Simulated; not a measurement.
**Mn started on an Al site in wurtzite AlN, 96 atoms, charge −1**

All numbers come from an electronic-structure code (PAW, plane waves, no spin–orbit coupling) at the single k point (¼, ¼, ¼) without its symmetry partners. The atoms were relaxed with PBEsol in a fixed cell; other functionals are single points on those atoms unless said otherwise. The valence top and gap of the host come from its small cell on a dense mesh, with the band extrema sought between the mesh points, lined up by the mean potential, PBEsol gap 4.09 eV, HSE06 gap 5.54 eV. The charge correction uses an assumed dielectric constant of 8.5.

Relaxed structure:

```
CELL_PARAMETERS angstrom
9.34145 0.00000 0.00000
0.00000 10.78657 0.00000
0.00000 0.00000 9.96706
ATOMIC_POSITIONS crystal
Al 0.16680 0.08374 0.24939
Al 0.16641 0.08359 0.74825
Al 0.99996 0.33424 0.24979
Al 0.99996 0.33373 0.74786
Al 0.49998 0.08334 0.24885
Al 0.49998 0.08384 0.74785
Al 0.33307 0.33327 0.24800
Al 0.33331 0.33337 0.74964
Al 0.16678 0.58335 0.24864
Al 0.16713 0.58318 0.74788
Al 0.99996 0.83339 0.24872
Al 0.99997 0.83303 0.74870
Al 0.83314 0.08375 0.24940
Al 0.83352 0.08358 0.74826
Al 0.66685 0.33327 0.24806
Al 0.66666 0.33336 0.74963
Al 0.49999 0.58386 0.24794
Al 0.49999 0.58361 0.74953
Al 0.33307 0.83319 0.24921
Al 0.33328 0.83363 0.74821
Al 0.83316 0.58334 0.24865
Al 0.83283 0.58319 0.74789
Al 0.66688 0.83319 0.24921
Al 0.66668 0.83363 0.74822
Al 0.99998 0.16779 0.49792
Al 0.99999 0.16715 0.99881
Al 0.33271 0.16698 0.49796
Al 0.33312 0.16626 0.99856
Al 0.16762 0.41627 0.49809
Al 0.16622 0.41679 0.99851
Al 0.99998 0.66614 0.49833
Al 0.99999 0.66643 0.99850
Al 0.66727 0.16700 0.49797
Al 0.66688 0.16627 0.99858
Al 0.50001 0.41682 0.99533
Al 0.33398 0.66726 0.49803
Al 0.33295 0.66727 0.99850
Al 0.16579 0.91677 0.49879
Al 0.16650 0.91690 0.99870
Al 0.83232 0.41626 0.49810
Al 0.83377 0.41679 0.99852
Al 0.66603 0.66728 0.49804
Al 0.66706 0.66727 0.99851
Al 0.50000 0.91655 0.49808
Al 0.50000 0.91686 0.99864
Al 0.83418 0.91679 0.49879
Al 0.83349 0.91691 0.99870
N 0.99997 0.16719 0.18983
N 0.99997 0.16690 0.68933
N 0.33346 0.16548 0.18846
N 0.33289 0.16636 0.68973
N 0.16580 0.41750 0.18833
N 0.16659 0.41677 0.68977
N 0.99998 0.66699 0.18931
N 0.99998 0.66666 0.68946
N 0.66650 0.16549 0.18848
N 0.66708 0.16635 0.68973
N 0.49998 0.41689 0.18706
N 0.49999 0.41685 0.70541
N 0.33207 0.66737 0.18836
N 0.33319 0.66742 0.68972
N 0.16639 0.91692 0.18943
N 0.16615 0.91669 0.68992
N 0.83413 0.41749 0.18835
N 0.83337 0.41679 0.68978
N 0.66790 0.66738 0.18835
N 0.66679 0.66743 0.68973
N 0.49998 0.91627 0.18959
N 0.49999 0.91683 0.68936
N 0.83356 0.91693 0.18943
N 0.83380 0.91670 0.68992
N 0.16537 0.08202 0.43993
N 0.16606 0.08317 0.93929
N 0.99994 0.33443 0.44016
N 0.99998 0.33330 0.93885
N 0.49998 0.08284 0.43957
N 0.49999 0.08318 0.93890
N 0.32227 0.32743 0.43436
N 0.33147 0.33235 0.94109
N 0.16654 0.58383 0.43947
N 0.16655 0.58359 0.93883
N 0.99996 0.83266 0.43960
N 0.99998 0.83320 0.93964
N 0.83458 0.08206 0.43992
N 0.83390 0.08317 0.93930
N 0.67758 0.32746 0.43444
N 0.66851 0.33235 0.94108
N 0.50000 0.59562 0.43432
N 0.50000 0.58559 0.94102
N 0.33186 0.83504 0.43986
N 0.33309 0.83409 0.93922
N 0.83344 0.58383 0.43946
N 0.83344 0.58358 0.93883
N 0.66811 0.83505 0.43985
N 0.66688 0.83409 0.93923
Mn 0.49992 0.41714 0.50055
```

Chemical potentials μ are those of reference phases of the elements at zero temperature by the same functional (the usual solids, diamond for C, grey Sn, and the molecules H2, N2, O2, F2, Cl2, Br2 and S8).

| functional | E(defect) − E(host) − Σ nμ + q·E_VBM (eV) | monopole (eV) | alignment (eV) | formation energy at E_F = VBM (eV) | moment (μB) | wall time, shared host |
| --- | --- | --- | --- | --- | --- | --- |
| PBEsol | 5.74 | 0.24 | -0.09 | 5.89 | 5.0 | 25 s on NVIDIA H100 (relaxation) |
| HSE06 | 4.65 | 0.24 | -0.09 | 4.80 | 5.0 | 2.2 min on NVIDIA H100 |

HSE06 one-electron levels near the gap (the ten most localised at most), from the host's valence top, not corrected for the charge's images:

```tsv
level (eV)	spin	filling	atoms sharing it	element of the atom with most weight
-0.30	up	1.00	60.3	spread
-0.25	down	1.00	30.2	spread
-0.18	down	1.00	32.3	spread
0.19	up	1.00	3.7	Mn
0.21	up	1.00	3.8	Mn
1.45	up	1.00	4.1	Mn
1.50	up	1.00	4.3	Mn
1.59	up	1.00	4.2	Mn
```

All elements are taken at their own reference at once; growth conditions shift these energies, within the limits that competing phases set.

One k point and a cell of this size can leave errors of several tenths of an eV in such numbers.
